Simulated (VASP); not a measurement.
# N on the Si site in a supercell of TiSi2, part 4 of 6

Wanted: what N on the Si site costs in TiSi2 and how the lattice relaxes round it. The start is a computed cell from the Materials Project.

VASP 6.6.1, plane waves and PAW; the level of theory is named at each step.

Still holding for the runs below: The k-mesh is coarse for a metal.

So far. Step 5 (Reference Si): The run ended after 3 ionic steps, 0.005 eV below its first step, once forces and stress met EDIFFG = -0.02. Step 5 (Reference Si): Energy at zero smearing: -10.84955 eV.

**6. Reference Ti**

This step: PBE; plane waves and PAW (Ti) (VASP 6.6.1).

System of this step: Ti. The structure is hexagonal, space group P6_3/mmc (No. 194). Conventional cell: a = 2.950 Å, b = 2.950 Å, c = 4.685 Å, α = 90.00°, β = 90.00°, γ = 120.00°. Nearest to Ti lie 12 Ti at 2.90 to 2.95 Å.

Ti is not exchanged here; its energy serves the host's formation enthalpy.

Contents of INCAR:

```
SYSTEM = Ti
PREC = Normal
ENCUT = 400
EDIFF = 1E-05
NELM = 120
ISMEAR = 1
SIGMA = 0.1
LREAL = Auto
ALGO = Fast
GGA = PE
NBANDS = 10
LASPH = .TRUE.
LORBIT = 11
LWAVE = .FALSE.
LCHARG = .FALSE.
KPAR = 4
IBRION = 2
NSW = 25
ISIF = 3
EDIFFG = -0.02
POTIM = 0.4
```

Contents of POSCAR:

```
Ti
1.0
    2.9500000000      0.0000000000      0.0000000000
   -1.4750000000      2.5547749412      0.0000000000
    0.0000000000      0.0000000000      4.6846000000
Ti
2
Direct
    0.0000000000      0.0000000000      0.0000000000
    0.3333333333      0.6666666667      0.5000000000
```

Contents of KPOINTS:

```
Automatic mesh
0
Gamma
10 10 6
0 0 0
```

Potentials, in the order of the species: Ti (PBE family, release 64).

Launch:

```sh
> mpirun -np 4 vasp_std
```

Output:

```text
[banner, memory and clock lines left out]
running    4 mpi-ranks, on    1 nodes
 distrk:  each k-point on    1 cores,    4 groups
 distr:  one band on    1 cores,    1 groups

 POSCAR found type information on POSCAR Ti
 POSCAR found :  1 types and       2 ions
 [... a notice as in an earlier step ...]

 LDA part: xc-table for (Slater+PW92), standard interpolation
 POSCAR, INCAR and KPOINTS ok, starting setup
 FFT: planning ... GRIDC
 FFT: planning ... GRID_SOFT
 FFT: planning ... GRID
 WAVECAR not read
 entering main loop
       N       E                     dE             d eps       ncg     rms          rms(c)
DAV:   1     0.926197260615E+01    0.92620E+01   -0.27562E+03  1120   0.572E+02
DAV:   2    -0.167233463238E+02   -0.25985E+02   -0.25017E+02  1130   0.101E+02
DAV:   3    -0.177468050690E+02   -0.10235E+01   -0.99825E+00  1580   0.222E+01
DAV:   4    -0.177599065855E+02   -0.13102E-01   -0.13073E-01  1390   0.217E+00
DAV:   5    -0.177599496715E+02   -0.43086E-04   -0.43082E-04  1360   0.107E-01    0.151E+01
RMM:   6    -0.157282031823E+02    0.20317E+01   -0.38247E+00  1120   0.187E+01    0.391E+00
RMM:   7    -0.155038505540E+02    0.22435E+00   -0.18779E+00  1121   0.889E+00    0.118E+00
RMM:   8    -0.155086260460E+02   -0.47755E-02   -0.27094E-01  1120   0.523E+00    0.705E-01
RMM:   9    -0.155135227232E+02   -0.48967E-02   -0.11162E-01  1121   0.212E+00    0.498E-01
RMM:  10    -0.155112016523E+02    0.23211E-02   -0.29926E-02  1120   0.174E+00    0.791E-02
RMM:  11    -0.155115350604E+02   -0.33341E-03   -0.44984E-03  1127   0.290E-01    0.250E-02
RMM:  12    -0.155115382059E+02   -0.31455E-05   -0.28077E-04  1108   0.951E-02    0.400E-02
RMM:  13    -0.155115416498E+02   -0.34439E-05   -0.38870E-05   931   0.386E-02
   1 F= -.15511542E+02 E0= -.15510928E+02  d E =-.155115E+02
 curvature:   0.00 expect dE= 0.000E+00 dE for cont linesearch  0.000E+00
 trial: gam= 0.00000 g(F)=  0.822E-46 g(S)=  0.321E-01 ort = 0.000E+00 (trialstep = 0.100E+01)
 search vector abs. value=  0.321E-01
 bond charge predicted
       N       E                     dE             d eps       ncg     rms          rms(c)
DAV:   1    -0.155310904320E+02   -0.19552E-01   -0.80427E-01  1136   0.910E+00    0.135E+00
RMM:   2    -0.155222994463E+02    0.87910E-02   -0.14912E-02  1120   0.109E+00    0.507E-01
RMM:   3    -0.155211126349E+02    0.11868E-02   -0.66701E-03  1120   0.444E-01    0.817E-02
RMM:   4    -0.155211176346E+02   -0.49997E-05   -0.74598E-04  1121   0.254E-01    0.115E-01
RMM:   5    -0.155228546772E+02   -0.17370E-02   -0.68591E-03  1321   0.680E-01    0.475E-01
RMM:   6    -0.155211210204E+02    0.17337E-02   -0.49447E-03  1253   0.652E-01    0.375E-01
RMM:   7    -0.155211028431E+02    0.18177E-04   -0.18039E-04  1118   0.960E-02    0.154E-01
RMM:   8    -0.155210995645E+02    0.32786E-05   -0.48385E-05  1011   0.393E-02
   2 F= -.15521100E+02 E0= -.15520392E+02  d E =-.955791E-02
[...]
3 F= -.15523163E+02 E0= -.15522465E+02  d E =-.116210E-01
[...]
4 F= -.15523169E+02 E0= -.15522470E+02  d E =-.116274E-01
[...]
5 F= -.15523167E+02 E0= -.15522467E+02  d E =-.116254E-01
[...]
6 F= -.15523327E+02 E0= -.15522649E+02  d E =-.159817E-03
[...]
7 F= -.15523478E+02 E0= -.15522937E+02  d E =-.310503E-03
[...]
8 F= -.15523428E+02 E0= -.15522915E+02  d E =0.491984E-04
 trial-energy change:    0.000049  1 .order    0.000039   -0.000169    0.000247
 step:   0.6155(harm=  0.6155)  dis= 0.00000  next Energy=   -15.523512 (dE=-0.343E-04)
 bond charge predicted
       N       E                     dE             d eps       ncg     rms          rms(c)
DAV:   1    -0.155235474191E+02   -0.11843E-03   -0.29792E-03  1120   0.525E-01    0.841E-02
RMM:   2    -0.155235095894E+02    0.37830E-04   -0.74742E-05  1090   0.790E-02    0.292E-02
RMM:   3    -0.155235065073E+02    0.30821E-05   -0.30584E-05   842   0.316E-02
   9 F= -.15523507E+02 E0= -.15522977E+02  d E =-.289776E-04
 curvature:  -0.39 expect dE=-0.498E-05 dE for cont linesearch -0.714E-06
 trial: gam=-0.15531 g(F)=  0.338E-47 g(S)=  0.127E-04 ort = 0.161E-04 (trialstep = 0.134E+01)
 search vector abs. value=  0.111E-04
 reached required accuracy - stopping structural energy minimisation
```

Run time: 7 s. Hardware: 4 MPI ranks of Intel Xeon 6975P-C (Granite Rapids), shared host; peak memory 0.47 GiB; 26 s of CPU time.

OUTCAR, selected parts (step 6):

```text
   k-points           NKPTS =     56   k-points in BZ     NKDIM =     56   number of bands    NBANDS=     10

   ENCUT  =  400.0 eV  29.40 Ry    5.42 a.u.   4.81  4.81  7.64*2*pi/ulx,y,z

   NELECT =       8.0000    total number of electrons

 E-fermi :   3.1308

 k-point     1 :       0.0000    0.0000    0.0000
  band No.  band energies     occupation
      1      -3.0004      2.00000
      2       0.4626      2.00000
      3       3.8945     -0.00000
      4       3.8945     -0.00000
      5       4.0056     -0.00000
      6       4.0554     -0.00000
      7       4.4096     -0.00000
    ...

  Total        0.0043760      0.0043760      0.0248503      0.0000000      0.0000000      0.0000000
  in kB        0.2047961      0.2047961      1.1629850      0.0000000      0.0000000      0.0000000
  external PRESSURE =       0.5241924 kB  Pullay stress =       0.0000000 kB

 POSITION                                       TOTAL-FORCE (eV/Angst)
 -----------------------------------------------------------------------------------
      0.00000     -0.00000      0.00000        -0.000000      0.000000      0.000000
     -0.00000      1.69176      2.30201         0.000000     -0.000000     -0.000000
 -----------------------------------------------------------------------------------
    total drift:                               -0.000000      0.000000     -0.000000

  FREE ENERGIE OF THE ION-ELECTRON SYSTEM (eV)
  ---------------------------------------------------
  free  energy   TOTEN  =       -15.5235065073 eV

  energy  without entropy=      -15.5219183426  energy(sigma->0) =      -15.52297712

[... 1 part as in an earlier step ...]

[... 15 further parts left out ...]
```

The run keeps the 24 symmetry operations of its start, so it cannot find a distortion of lower symmetry.

Step by step:

| step | energy less that of the first step (eV) | largest force (eV/Å) | pressure (GPa) | volume (Å³) |
| --- | --- | --- | --- | --- |
| 1 | 0.0000 | 0.0000 | -3.38 | 35.31 |
| 2 | -0.0096 | 0.0000 | 1.75 | 33.81 |
| 3 | -0.0116 | 0.0000 | -0.07 | 34.24 |
| 4 | -0.0116 | 0.0000 | 0.00 | 34.22 |
| 5 | -0.0116 | 0.0000 | 0.07 | 34.20 |
| 6 | -0.0118 | 0.0000 | 0.11 | 34.20 |
| 7 | -0.0119 | 0.0000 | 0.21 | 34.18 |
| 8 | -0.0119 | 0.0000 | -0.27 | 34.31 |
| 9 | -0.0120 | 0.0000 | 0.05 | 34.23 |

| conventional cell, symmetrised | before | after | change |
| --- | --- | --- | --- |
| a (Å) | 2.950 | 2.930 | -0.7 % |
| b (Å) | 2.950 | 2.930 | -0.7 % |
| c (Å) | 4.685 | 4.604 | -1.7 % |
| volume (Å³/atom) | 17.65 | 17.12 | -3.0 % |

The relaxed structure:

```xyz
2
Lattice="2.9302 0.0000 0.0000 -1.4651 2.5376 0.0000 0.0000 0.0000 4.6040" Properties=species:S:1:pos:R:3 pbc="T T T"
Ti    0.0000    0.0000    0.0000
Ti    0.0000    1.6918    2.3020
```

This step gave:

- electronic cycles: 44
- free energy (TOTEN): -15.52 eV
- energy at zero smearing: -15.52 eV
- Fermi energy: 3.131 eV
- labelled metallic, from the levels on this mesh: yes

The run ended after 9 ionic steps, 0.012 eV below its first step, once forces and stress met EDIFFG = -0.02.

Energy at zero smearing: -15.52298 eV.

(Part 4 of 6 ends here.)

[Lines on the potential files, build, host, timing and source positions are cut from VASP's logs without a mark.]

[Logs are printed without paths, hosts, clocks, repeated set-up lines and the standing remarks that a program may print on its own settings, such as how far it seeks lower states.]

[Hosts, paths, dates, database ids (printed as entryN), source tags and the programs' standing remarks are cut or masked in the printed files.]

[In band tables of VASP the shares of atoms and orbitals are scaled to a sum of 1 inside the atoms' spheres.]

[Runs that stopped without an error message from VASP are left out.]
